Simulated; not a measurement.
# GaSb and its competing phases

Theory: DFT PBE, scalar-relativistic, plane waves, PAW. All cells share a 420 eV cutoff and Γ-centred k meshes spaced at most about 0.3 Å⁻¹ (about 0.25 or finer for metals, 2π included). No spin polarisation.

The zero of energy is the elements' standard structures at the same level; no fitted shifts are applied.

All energies are static (0 K, no zero-point motion). Spin–orbit coupling, which can matter for Sb, is left out.

The competitors are the elements and 1 reference phase of this chemical system (from databases or known types: GaSb), relaxed at the same level; other known phases may be missing.

The candidate was reached from: 4-connected net, two elements spread over the vertices.

Space group C2 (No. 5). a = 5.421 Å, b = 7.169 Å, c = 6.116 Å, α = 90.00°, β = 112.66°, γ = 90.00°
```json
{"atom": "Ga", "site": "4c", "symmetry": "1", "x": "0.1253", "y": "0.0050", "z": "0.2405"}
{"atom": "Sb", "site": "4c", "symmetry": "1", "x": "0.3634", "y": "0.1230", "z": "0.7309"}
```

Q: Where does it stand against these competitors?

A: Not the lowest form: another structure of the same formula lies lower. Its formation energy is 0.075 eV/atom. The lowest competing phase at this composition is this:

```tsv
phase	space group	source	share of atoms	ΔE_f (eV/atom)
GaSb	F-43m (No. 216)	Materials Project	1.0000	-0.166
```

The candidate lies 0.24 eV/atom above this phase. The candidate matches no cell in the subsets of the Crystallography Open Database and the Materials Project at hand. A phase this far over the hull is unlikely to be made. It holds Sb–Sb pairs (shortest 3.05 Å).
